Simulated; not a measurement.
**La3Tl (Pm-3m): the equilibrium volume**

At what volume is La3Tl (Pm-3m) free of pressure? The start comes from a prototype table, not from a measured structure.

Program: an electronic-structure code. Level of theory: DFT PBEsol, scalar-relativistic, plane waves, PAW. These are calculated values, not measurements.

## 1. The structure to begin with

It takes space group Pm-3m (No. 221, cubic). The conventional cell has a = 5.077 Å, b = 5.077 Å, c = 5.077 Å, α = 90.00°, β = 90.00°, γ = 90.00°. La (site symmetry 4/mmm) is surrounded by 8 La at 3.59 Å and 4 Tl at 3.59 Å. Tl (site symmetry m-3m) is surrounded by 12 La at 3.59 Å.

Coordinates:

```xyz
4
Lattice="5.0768 0.0000 0.0000 0.0000 5.0768 0.0000 0.0000 0.0000 5.0768" Properties=species:S:1:pos:R:3 pbc="T T T"
La    0.0000    2.5384    2.5384
La    2.5384    2.5384    0.0000
La    2.5384    0.0000    2.5384
Tl    0.0000    0.0000    0.0000
```

## 2. At the starting volume (PBEsol, 4×4×4 mesh)

Contents of input.yaml:

```yaml
crystal:
  lattice:
    - [5.07681316, 0.0, 0.0]
    - [0.0, 5.07681316, 0.0]
    - [0.0, 0.0, 5.07681316]
  atoms:
    - { symbol: La, position: [0.0, 0.5, 0.5] }
    - { symbol: La, position: [0.5, 0.5, 0.0] }
    - { symbol: La, position: [0.5, 0.0, 0.5] }
    - { symbol: Tl, position: [0.0, 0.0, 0.0] }
basis:
  ecutwfc: 420
kpoints:
  mp_grid: { grid: [4, 4, 4] }
hamiltonian:
  xc: pbesol
scf:
  occupations: { method: gaussian, width: 0.1 }
output:
  forces: true
  stress: true
  eigenvalues: true
```

Launch:

```
> dft run input.yaml --threads 8 --pin off --max-ram 14336MiB --backend cpu --events-out ev --progress --plain --runs-dir out
```

What it wrote, cut to the lines that bear on the results:

```text
Warning: RAYON_NUM_THREADS=8 ignored (pool sized by the plan → 8); use --threads N
[...]
Pseudopotentials: kind: paw
Pseudopotential: La, paw, valence charge 11, recommended cutoff 420 eV (normal), La.paw
Pseudopotential: Tl, paw, valence charge 13, recommended cutoff 420 eV (normal), Tl.paw
Functional definition: PBEsol
[...]
Crystal: 4 atoms, lattice volume = 130.850 Å³
Basis set: ecut = 420 eV, 2517 PW (Γ), exchange–correlation on 72×72×72 points (8 copies of the dense FFT grid, shifted against one another)
Bands: 28, of which v1, the nominal top of the filled ones, is band 23 counted from 1 (22 counted from 0)
Symmetry: 48 space group operations
Space group: Pm-3m (ITA 221), of the structure as read, at distance tolerance 5.1e-5 Å
k-points: 10 of 64
[...]
SCF iter   1: F=—  HF=-29780.534044 eV  |F-HF|=—  |Δ(HF+E_count)|=         —  Δρ=2.99e-3  dr2=1.85e-2  ethr=1.77e-3  ⟨swp⟩=5.4  Hψ=1321  notcnv=0
[...]
SCF iter   6: F=-29780.529413 eV  HF=-29780.529413 eV  |F-HF|=3.60e-8  |Δ(HF+E_count)|=   1.86e-8  Δρ=5.11e-6  dr2=5.96e-8  ethr=2.17e-10  ⟨swp⟩=9.4  Hψ=1467  notcnv=0
[...]
SCF converged after 6 iterations
Free energy (F): -29780.529413 eV
[...]
E sigma→0 (E₀):  -29780.506364 eV
Entropy (-TS):   -0.046097 eV (-11.524 meV/atom)
Fermi energy:    11.557920 eV
[...]
--- Forces (eV/Å), atoms counted from 1 ---
  atom   1  La     0.00000000     0.00000000    -0.00000000
  atom   2  La     0.00000000    -0.00000000    -0.00000000
  atom   3  La     0.00000000    -0.00000000     0.00000000
  atom   4  Tl    -0.00000000     0.00000000     0.00000000
[...]
--- Stress (GPa, compression-positive) ---
       -2.498166       0.000000       0.000000
        0.000000      -2.498166       0.000000
        0.000000       0.000000      -2.498166
  P = ⅓ Tr σ = -2.4982 GPa (-24.982 kbar)
--- Band table (eV; the first three rows and the last of 10) ---
  k-point 0: bands = ["-21.2843", "-20.9682", "-20.9682", "-5.5132", "-5.5132", "-5.5132", "-4.6541", "-4.6541", "-4.6541", "-4.2198", "-4.2198", "-4.2198", "0.6687", "0.6687", "0.6687", "0.6809", "0.6809", "4.7646", "8.8817", "10.7622", "10.7622", "10.7622", "10.8188", "10.8188", [...]
[...]
```

Wall time 0.68 s (8 threads of Arm Neoverse V1, shared host); peak memory 0.55 GiB.

Read off: volume 32.712 Å³/atom, pressure -2.50 GPa, metallic.

## 3. Full relaxation

Edit input.yaml of step 2 so:

```diff
@@ -13,3 +13,3 @@
 kpoints:
-  mp_grid: { grid: [4, 4, 4] }
+  mp_grid: { grid: [6, 6, 6] }
 hamiltonian:
@@ -17,3 +17,3 @@
 scf:
-  occupations: { method: gaussian, width: 0.1 }
+  occupations: { method: gaussian, width: 0.05 }
 output:
@@ -22 +22,10 @@
   eigenvalues: true
+  write_density: true
+  write_potential: true
+  elf: true
+  volumetric_format: npy
+relax:
+  adjacent_minimum: "off"
+  f_tol: 0.005
+  max_steps: 80
+  cell: { stress_tol: 0.05 }
```

Launch:

```
> dft run input.yaml --threads 8 --pin off --max-ram 14336MiB --backend cpu --events-out ev --progress --plain --runs-dir out
```

What it wrote:

```text
Warning: RAYON_NUM_THREADS=8 ignored (pool sized by the plan → 8); use --threads N
Engine: dft, aarch64-unknown-linux-gnu
[... 4 set-up lines as earlier in the session ...]
  exchange = pbesol_x
  correlation = pbesol_c
Crystal: 4 atoms, lattice volume = 130.850 Å³
Basis set: ecut = 420 eV, 2517 PW (Γ), exchange–correlation on 72×72×72 points (8 copies of the dense FFT grid, shifted against one another)
Bands: 28, of which v1, the nominal top of the filled ones, is band 23 counted from 1 (22 counted from 0)
[... 2 set-up lines as earlier in the session ...]
k-points: 20 of 216
Non-local potential: La, projectors of the file, l = 0: 3, l = 1: 2, l = 2: 2, l = 3: 3
Non-local potential: Tl, projectors of the file, l = 0: 2, l = 1: 2, l = 2: 2, l = 3: 1
PAW form: soft (Blöchl's): semilocal exchange-correlation on the pseudo side does not see the compensation charge
PAW frozen core: La, regenerated for the run's functional, and the local potential with it (the file was generated under x = pbe(κ = 0.804, μ = 0.2195149727645171), c = pbe(β = 0.06672455060314922))
PAW frozen core: Tl, regenerated for the run's functional, and the local potential with it (the file was generated under x = pbe(κ = 0.804, μ = 0.2195149727645171), c = pbe(β = 0.06672455060314922))
PAW one-centre angular grid: La, 590 points (default); XC on 64 Gauss nodes
PAW one-centre angular grid: Tl, 590 points (default); XC on 64 Gauss nodes
Initial density: superposition of atomic densities (neutral atoms: chi_scale 0, normalization atom), corrected by the library's trained network
Initial wavefunctions: pseudopotential atomic-orbital guess
Functional: x = pbesol(κ = 0.804, μ = 0.12345679012345678), c = pbesol(β = 0.046)
SCF iter   1: F=—  HF=-29780.587568 eV  |F-HF|=—  |Δ(HF+E_count)|=         —  Δρ=4.37e-3  dr2=6.18e-2  ethr=1.77e-3  ⟨swp⟩=5.3  Hψ=2550  notcnv=0
preconditioner: auto → Resta (q_TF=auto, 2.292 Å⁻¹)  ε∞=4.2  [insulator: Δε(μ)=0.073 eV  Ē_g=11.451 eV  σ=0.050 eV  W_gap=0.60  n_scr=26 (ndim 8)  ℏωp=20.5 eV  f_vac=0.000  D(μ)=3.91/eV (n_scr^D=26)  ε∞_Penn≈4.2]
SCF iter   2: F=—  HF=-29780.573803 eV  |F-HF|=—  |Δ(HF+E_count)|=   1.38e-2  Δρ=2.29e-3  dr2=1.38e-2  ethr=1.34e-4  ⟨swp⟩=2.6  Hψ=1179  notcnv=0  defer=2
preconditioner: auto → Kerker (q_TF=auto, 2.292 Å⁻¹)  [metal: Δε(μ)=0.049 eV  Ē_g=11.478 eV  σ=0.050 eV  W_gap=0.45  n_scr=26 (ndim 8)  ℏωp=20.5 eV  f_vac=0.000  D(μ)=5.40/eV (n_scr^D=32)]
SCF iter   3: F=—  HF=-29780.571163 eV  |F-HF|=—  |Δ(HF+E_count)|=   2.64e-3  Δρ=6.07e-4  dr2=8.92e-4  ethr=2.99e-5  ⟨swp⟩=2.1  Hψ=764  notcnv=0  defer=3
SCF iter   4: F=—  HF=-29780.570993 eV  |F-HF|=—  |Δ(HF+E_count)|=   1.70e-4  Δρ=1.72e-4  dr2=6.23e-5  ethr=1.94e-6  ⟨swp⟩=2.0  Hψ=738  notcnv=0  defer=3
SCF iter   5: F=—  HF=-29780.571011 eV  |F-HF|=—  |Δ(HF+E_count)|=   1.74e-5  Δρ=4.01e-5  dr2=1.67e-6  ethr=1.36e-7  ⟨swp⟩=2.5  Hψ=889  notcnv=0  defer=3
SCF iter   6: F=—  HF=-29780.571011 eV  |F-HF|=—  |Δ(HF+E_count)|=   2.36e-8  Δρ=9.39e-6  dr2=1.83e-7  ethr=3.62e-9  ⟨swp⟩=2.1  Hψ=909  notcnv=0  defer=4
SCF iter   7: F=-29780.571011 eV  HF=-29780.571011 eV  |F-HF|=3.55e-9  |Δ(HF+E_count)|=   4.12e-8  Δρ=1.77e-6  dr2=6.74e-9  ethr=2.17e-10  ⟨swp⟩=12.9  Hψ=4321  notcnv=0
SCF 1 converged in 7 iterations: F = -29780.571011 eV  dr2 = 6.74e-9
relax step   1: F+E_penalty+E_count = -29780.57101057 eV  Δ(F+E_penalty+E_count) = +0.000e0 eV  max|allowed force component| = 5.654e-29 eV/Å  Δτ_max = 0.0000 Å  P = -2.608 GPa  Ω = 130.850 Å³  (7 SCF iters, dr2 threshold 1.00e-7 eV, accepted)
Crystal: 4 atoms, lattice volume = 121.748 Å³
Basis set: ecut = 420 eV, 2373 PW (Γ), exchange–correlation on 72×72×72 points (8 copies of the dense FFT grid, shifted against one another)
Initial density: handed on by an earlier stage of this run
Initial wavefunctions: those handed on with the density
iter 1 solved again at ethr=1.34e-4 eV; its pass at ethr=3.10e-3 eV (dr2=6.15e-2 eV) is discarded
SCF iter   1: F=—  HF=-29780.663987 eV  |F-HF|=—  |Δ(HF+E_count)|=         —  Δρ=4.29e-3  dr2=6.18e-2  ethr=1.34e-4  ⟨swp⟩=1.4  Hψ=3963  notcnv=0
preconditioner: auto → Kerker (q_TF=auto, 2.320 Å⁻¹)  [metal: Δε(μ)=0.052 eV  Ē_g=11.445 eV  σ=0.050 eV  W_gap=0.47  n_scr=26 (ndim 8)  ℏωp=21.3 eV  f_vac=0.000  D(μ)=4.51/eV (n_scr^D=32)]
SCF iter   2: F=—  HF=-29780.650365 eV  |F-HF|=—  |Δ(HF+E_count)|=   1.36e-2  Δρ=2.42e-3  dr2=2.13e-2  ethr=1.34e-4  ⟨swp⟩=2.1  Hψ=779  notcnv=0
SCF iter   3: F=—  HF=-29780.643526 eV  |F-HF|=—  |Δ(HF+E_count)|=   6.84e-3  Δρ=4.31e-4  dr2=4.47e-4  ethr=4.64e-5  ⟨swp⟩=2.3  Hψ=883  notcnv=0
SCF iter   4: F=—  HF=-29780.643433 eV  |F-HF|=—  |Δ(HF+E_count)|=   9.24e-5  Δρ=7.16e-5  dr2=8.31e-6  ethr=9.71e-7  ⟨swp⟩=2.1  Hψ=833  notcnv=0
SCF iter   5: F=—  HF=-29780.643429 eV  |F-HF|=—  |Δ(HF+E_count)|=   3.83e-6  Δρ=2.11e-5  dr2=7.17e-7  ethr=1.81e-8  ⟨swp⟩=2.0  Hψ=744  notcnv=0
SCF iter   6: F=-29780.643429 eV  HF=-29780.643429 eV  |F-HF|=6.48e-9  |Δ(HF+E_count)|=   6.00e-8  Δρ=4.38e-6  dr2=3.30e-8  ethr=8.70e-10  ⟨swp⟩=12.0  Hψ=4692  notcnv=0
SCF 2 converged in 6 iterations: F = -29780.643429 eV  dr2 = 3.30e-8
relax step   2: F+E_penalty+E_count = -29780.64342919 eV  Δ(F+E_penalty+E_count) = -7.242e-2 eV  max|allowed force component| = 8.415e-30 eV/Å  Δτ_max = 0.0000 Å  P = +0.285 GPa  Ω = 121.748 Å³  energy of the carried Pulay correction = +7.113e-4 eV  (6 SCF iters, dr2 threshold 4.00e-7 eV, accepted)
Crystal: 4 atoms, lattice volume = 122.588 Å³
iter 1 solved again at ethr=9.69e-7 eV; its pass at ethr=3.10e-3 eV (dr2=4.46e-4 eV) is discarded
SCF iter   1: F=—  HF=-29780.644215 eV  |F-HF|=—  |Δ(HF+E_count)|=         —  Δρ=4.24e-4  dr2=5.93e-4  ethr=9.69e-7  ⟨swp⟩=2.0  Hψ=3718  notcnv=0
preconditioner: auto → Resta (q_TF=auto, 2.317 Å⁻¹)  ε∞=4.4  [insulator: Δε(μ)=0.094 eV  Ē_g=11.493 eV  σ=0.050 eV  W_gap=0.56  n_scr=26 (ndim 8)  ℏωp=21.2 eV  f_vac=0.000  D(μ)=5.29/eV (n_scr^D=32)  ε∞_Penn≈4.4]
SCF iter   2: F=—  HF=-29780.644048 eV  |F-HF|=—  |Δ(HF+E_count)|=   1.68e-4  Δρ=1.81e-4  dr2=8.19e-5  ethr=9.69e-7  ⟨swp⟩=2.0  Hψ=754  notcnv=0
SCF iter   3: F=—  HF=-29780.644015 eV  |F-HF|=—  |Δ(HF+E_count)|=   3.29e-5  Δρ=3.92e-5  dr2=2.03e-6  ethr=1.78e-7  ⟨swp⟩=3.0  Hψ=1039  notcnv=0
SCF iter   4: F=-29780.644014 eV  HF=-29780.644014 eV  |F-HF|=1.14e-8  |Δ(HF+E_count)|=   7.17e-7  Δρ=8.50e-6  dr2=6.35e-8  ethr=4.42e-10  ⟨swp⟩=13.1  Hψ=5050  notcnv=0
SCF 3 converged in 4 iterations: F = -29780.644014 eV  dr2 = 6.35e-8
  Residual-converged pass: ⟨swp⟩=1.0  Hψ=640  notcnv=0  max |occ|·‖R‖ = 6.9e-9 eV (tolerance 1.0e-8 eV)  dr2=6.35e-8  dr2_onsite=1.80e-8  max |Δocc| = 2.2e-10
relax step   3: F+E_penalty+E_count = -29780.64401402 eV  Δ(F+E_penalty+E_count) = -5.848e-4 eV  max|allowed force component| = 4.404e-30 eV/Å  Δτ_max = 0.0000 Å  P = -0.034 GPa  Ω = 122.588 Å³  energy of the carried Pulay correction = +6.435e-4 eV  (4 SCF iters, dr2 threshold 2.03e-7 eV, accepted)
Initial wavefunctions: pseudopotential atomic-orbital guess (no wavefunctions were taken with the density)
iter 1 solved again at ethr=1.21e-7 eV; its pass at ethr=3.10e-3 eV (dr2=5.58e-5 eV) is discarded
SCF iter   1: F=—  HF=-29780.643357 eV  |F-HF|=—  |Δ(HF+E_count)|=         —  Δρ=5.33e-5  dr2=6.25e-7  ethr=1.21e-7  ⟨swp⟩=3.5  Hψ=4236  notcnv=0
preconditioner: auto → Resta (q_TF=auto, 2.317 Å⁻¹)  ε∞=4.4  [insulator: Δε(μ)=0.092 eV  Ē_g=11.485 eV  σ=0.050 eV  W_gap=0.54  n_scr=26 (ndim 8)  ℏωp=21.2 eV  f_vac=0.000  D(μ)=5.23/eV (n_scr^D=32)  ε∞_Penn≈4.4]
SCF iter   2: F=—  HF=-29780.643364 eV  |F-HF|=—  |Δ(HF+E_count)|=   6.67e-6  Δρ=2.72e-5  dr2=1.37e-7  ethr=1.36e-9  ⟨swp⟩=2.0  Hψ=750  notcnv=0
SCF iter   3: F=—  HF=-29780.643364 eV  |F-HF|=—  |Δ(HF+E_count)|=   1.56e-7  Δρ=4.65e-6  dr2=4.93e-9  ethr=2.98e-10  ⟨swp⟩=2.0  Hψ=732  notcnv=0
SCF iter   4: F=—  HF=-29780.643364 eV  |F-HF|=—  |Δ(HF+E_count)|=   4.93e-9  Δρ=3.98e-7  dr2=1.32e-10  ethr=1.07e-11  ⟨swp⟩=2.0  Hψ=972  notcnv=0
SCF iter   5: F=-29780.643364 eV  HF=-29780.643364 eV  |F-HF|=7.28e-12  |Δ(HF+E_count)|=  2.91e-11  Δρ=6.63e-8  dr2=4.66e-12  ethr=1.00e-12  ⟨swp⟩=8.1  Hψ=3206  notcnv=0
SCF 4 converged in 5 iterations: F = -29780.643364 eV  dr2 = 4.66e-12
relax step   4: F+E_penalty+E_count = -29780.64336418 eV  Δ(F+E_penalty+E_count) = +6.498e-4 eV  max|allowed force component| = 3.254e-30 eV/Å  Δτ_max = 0.0000 Å  P = -0.034 GPa  Ω = 122.588 Å³  stress off target by 3.41e-2 GPa  SCF on the basis re-selected at this cell (its energy is not comparable with the rows above)  (5 SCF iters)
basis re-selected at this cell: Δ(F+E_penalty+E_count) = +6.498e-4 eV, ΔP = +0.000 GPa vs the last step (what re-selecting the basis moved, of the pressure what is left beyond the Pulay correction that the steps carried, after the strain that the cell walked since its last selection, with what the two solves' SCF thresholds leave and, on support functions, any second-order correction that the steps lacked; it is no measure of the basis error at this ecutwfc). This SCF's stress stands 3.41e-2 GPa from its target on what of the cell is left free (relax.cell.stress_tol is 5.00e-2 GPa) and its largest allowed force component is 3.25e-30 eV/Å (relax.f_tol is 5.00e-3 eV/Å): within both
SCF converged after 5 iterations
Free energy (F): -29780.643364 eV
Harris-Foulkes:  -29780.643364 eV  (|F-HF|=7.28e-12)
Internal energy: -29780.636830 eV  (E = F + TS)
E sigma→0 (E₀):  -29780.640097 eV
Entropy (-TS):   -0.006534 eV (-1.633 meV/atom)
Fermi energy:    12.468493 eV
--- Per-component energies (eV) ---
  E_band       = -46.011963
  E_kinetic    = 920.167107
  E_local      = -1750.008052  (includes V_loc(G=0)·N_el)
  E_nonlocal   = 607.325299
  E_hartree    = 617.121661
  E_xc         = -646.248098
  E_vxc        = -587.636026  (∫ρ·V_xc dr)
  E_paw        = -26004.504610  (= ΣΔE_a)
  E_vpaw       = -470.103605  (= ΣTr[D̂ρ^β])
  E_aug_tail   = 0.000034  (compensation charges beyond the density's cutoff)
  E_ewald      = -3525.036964
  E_core_change = 0.546793  (= ΣΔE_core)
  E_smearing   = -0.006534  (= −TS)
  E_closure    = 0.000000  (closes the sum)
  Σ components = -29780.643364   (vs F -29780.643364, Δ=0.00e0)
--- Forces (eV/Å), atoms counted from 1 ---
  atom   1  La    -0.00000000    -0.00000000     0.00000000
  atom   2  La     0.00000000     0.00000000     0.00000000
  atom   3  La    -0.00000000     0.00000000     0.00000000
  atom   4  Tl     0.00000000    -0.00000000     0.00000000
  max |Σ_I F_I| component: 1.51e-30 eV/Å
--- Stress (GPa, compression-positive) ---
       -0.034108      -0.000000      -0.000000
       -0.000000      -0.034108      -0.000000
       -0.000000      -0.000000      -0.034108
  P = ⅓ Tr σ = -0.0341 GPa (-0.341 kbar)
--- Band table (eV; the first three rows and the last of 20) ---
  k-point 0: bands = ["-20.2763", "-19.8726", "-19.8726", "-4.6124", "-4.6124", "-4.6124", "-3.5986", "-3.5986", "-3.5986", "-3.0718", "-3.0718", "-3.0718", "1.4807", "1.4807", "1.4807", "1.4908", "1.4908", "5.4656", "9.7480", "11.5983", "11.5983", "11.5983", "11.6567", "11.6567", "13.3555", "13.3555", "13.3555", "13.9399"]
  k-point 1: bands = ["-20.2531", "-19.8971", "-19.8721", "-4.5607", "-4.5607", "-4.5350", "-3.6284", "-3.6284", "-3.6192", "-3.2083", "-3.1169", "-3.1169", "1.4816", "1.5004", "1.5004", "1.5015", "1.5068", "5.6708", "10.0345", "11.3100", "11.6453", "11.6881", "11.6881", "11.9293", "13.1422", "13.2659", "13.2659", "13.8762"]
  k-point 2: bands = ["-20.1928", "-19.9600", "-19.8711", "-4.4338", "-4.4338", "-4.3110", "-3.7178", "-3.7178", "-3.6597", "-3.5461", "-3.2001", "-3.2001", "1.4833", "1.5229", "1.5382", "1.5397", "1.5397", "6.1532", "10.3559", "10.7761", "11.7436", "11.7436", "11.7511", "12.6459", "13.3947", "13.4073", "13.4073", "13.7258"]
  k-point 19: bands = ["-20.0044", "-20.0044", "-20.0044", "-5.1602", "-4.4971", "-4.4971", "-4.4971", "-3.1215", "-3.1215", "-3.0683", "-3.0683", "-3.0683", "1.4868", "1.4868", "1.4868", "1.5468", "1.5468", "5.8282", "11.4261", "11.4261", "11.4261", "12.8628", "12.8628", "12.8628", "13.7550", "13.8886", "13.8886", "13.8886"]
--- Relaxed structure (3 steps of the walk, 3 accepted, 1 SCFs on fresh bases) ---
  F+E_penalty+E_count = -29780.64336418 eV   max|allowed force component| = 3.254e-30 eV/Å   (the final SCF, on the basis selected at the relaxed cell)
  cell:  # Å, volume = 122.5883 Å³
    - [4.9676343485359435, -7.0617431294198645e-34, -1.861732279574328e-33]
    - [-5.777789833161708e-34, 4.9676343485359435, 1.2839532962581574e-34]
    - [-1.7333369499485123e-33, 1.2839532962581574e-34, 4.9676343485359435]
  atoms:
    - { symbol: La, position: [3.79358050747751e-35, 0.5, 0.5] }
    - { symbol: La, position: [0.5, 0.5, -1.580658544780272e-35] }
    - { symbol: La, position: [0.5, 1.422592690303415e-35, 0.5] }
    - { symbol: Tl, position: [-1.2645268358298138e-35, 3.319382944039995e-35, 3.1613170895588105e-36] }
```

Run time: 3.9 s. Hardware: 8 threads of Arm Neoverse V1, shared host; peak memory 0.62 GiB.

Step by step:

| step | energy from step 1 (meV/atom) | largest force component (eV/Å) | pressure (GPa) | volume (Å³/atom) |
| --- | --- | --- | --- | --- |
| 1 | 0.0 | 0.000 | -2.61 | 32.712 |
| 2 | -18.1 | 0.000 | 0.29 | 30.437 |
| 3 | -18.3 | 0.000 | -0.03 | 30.647 |
| 4 | -18.1 | 0.000 | -0.03 | 30.647 |

Step 1 is the start. Step 4 repeats the geometry before it on a plane-wave basis chosen anew for the final cell, which shifts the energy by +0.2 meV/atom. The run keeps the 48 symmetry operations that it found, so it can't reach a distortion that breaks them.

This gives: volume 30.647 Å³/atom, pressure -0.03 GPa, metallic.

## 4. The cell, before and after

How the cell compares, before and after:

| cell as typed | before | after | change |
| --- | --- | --- | --- |
| a (Å) | 5.077 | 4.968 | -2.2 % |
| b (Å) | 5.077 | 4.968 | -2.2 % |
| c (Å) | 5.077 | 4.968 | -2.2 % |
| volume (Å³/atom) | 32.712 | 30.647 | -6.3 % |
| shortest distance (Å) | 3.590 | 3.513 | -2.2 % |
| space group | Pm-3m | Pm-3m | same |

## 5. Results

| quantity | value |
| --- | --- |
| volume | 30.647 Å³/atom |
| pressure | -0.03 GPa |
| conventional cell | a = 4.968 Å, b = 4.968 Å, c = 4.968 Å, α = 90.00°, β = 90.00°, γ = 90.00° |
| gap on the mesh | none (metal) |

From the first run shown, the volume went from 32.71 to 30.65 Å³/atom (-6.3 %) in 2 runs, where the pressure is zero within 0.03 GPa. Spin–orbit coupling is left out, though the cell holds Tl; in elements this heavy it can shift levels and gaps by tenths of an eV.
